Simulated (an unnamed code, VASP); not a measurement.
# TiC: VASP beside the unnamed code

```
Ti C
1.0
     3.03555    0.00000    0.00000
     0.00000    3.03555    0.00000
     0.00000    0.00000   25.72625
Ti C
4 4
Direct
  0.00000 0.00000 0.23322
  0.50000 0.50000 0.31608
  0.00000 0.00000 0.39823
  0.50000 0.50000 0.47945
  0.50000 0.50000 0.23322
  0.00000 0.00000 0.31414
  0.50000 0.50000 0.39845
  0.00000 0.00000 0.48251
```

Alike in both runs: task single point; functional PBEsol; k mesh 12 × 12 × 1; occupations methfessel-paxton of order 1, width 0.1 eV; no spin polarisation.

|  | VASP | unnamed code |
| --- | --- | --- |
| version | VASP 6.6.1 | unnamed code |
| potentials or method | VASP PAW PBE potentials, release 64 (Ti_sv, C) | scalar-relativistic, plane waves, PAW |
| plane-wave cutoff (eV) | 520 | 420 |
| valence electrons in the cell | 64 | 64 |

VASP gave:

* gap on the k mesh at the Fermi level (eV): none
* rms of the force components (eV/Å): 0.351

Q: What did the unnamed code give for the same quantities?

A: gap on the k mesh at the Fermi level (eV): none; rms of the force components (eV/Å): 0.352.

A gap of «none» marks a metal or a gap that the smearing closes. The unnamed code warned: «pseudo_functional_mismatch».

Caveats: the PAW data sets were made with another functional, which shifts forces and pressure a little (VASP).

Run times:

|  | VASP | unnamed code |
| --- | --- | --- |
| wall time | not given | 12 s |
| run on | 1 core | 4 threads |
| processor | Intel Xeon 6975P-C (Granite Rapids) | Arm Neoverse V1 |
| launch command | `mpirun -np 1 vasp_std > vasp.out` | `dft run input.yaml --threads 4 --pin off --max-ram 10240MiB --backend cpu --events-out ev --progress --plain --runs-dir out` |

Each time is that of a single run on a host shared with other jobs, which can slow it. A run may also have computed things that aren't shown. The unnamed code was a development build. These times show the scale of the cost.
